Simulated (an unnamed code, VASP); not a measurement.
# One calculation of MoP, two programs

```
CELL_PARAMETERS angstrom
3.54210 0.00000 0.00000
0.00000 3.54210 0.00000
0.00000 0.00000 2.55822
ATOMIC_POSITIONS crystal
Mo 0.50000 0.50000 0.50000
P 0.00000 0.00000 0.50000
```

Change from the starting cell: volume scaled by 1.02.

Alike in both runs: task single point; functional PBE; k mesh 8 × 8 × 10; occupations fermi-dirac, width 0.05 eV; no spin polarisation.

|  | VASP | unnamed code |
| --- | --- | --- |
| version | VASP 6.6.1 | unnamed code |
| potentials or method | VASP PAW PBE potentials, release 64 (Mo_sv, P) | unnamed-code PAW |
| plane-wave cutoff (eV) | 520 | 420 |
| valence electrons in the cell | 19 | 19 |

The unnamed code gave:

* gap on the k mesh at the Fermi level (eV): none
* pressure (GPa): -3.4
* largest component of the traceless stress (GPa): 0.18

Question: What did VASP give for the same quantities?

Answer: gap on the k mesh at the Fermi level (eV): none; pressure (GPa): -3.3; largest component of the traceless stress (GPa): 0.21.

A gap of «none» marks a metal or a gap that the smearing closes. The functional is the same, so the differences come from potentials, cutoffs and numerics.

Run times:

- unnamed code: 1.4 s of wall time on 1 thread of an Intel Xeon at 2.3 GHz, started by `dft run input.yaml --threads 1 --pin off --max-ram 3584MiB --backend cpu --events-out ev --progress --plain --runs-dir out`.

Each time is that of a single run on a shared host, so it is rough. A time includes anything else that the run computed. The unnamed code was a development build. These times show the scale of the cost.
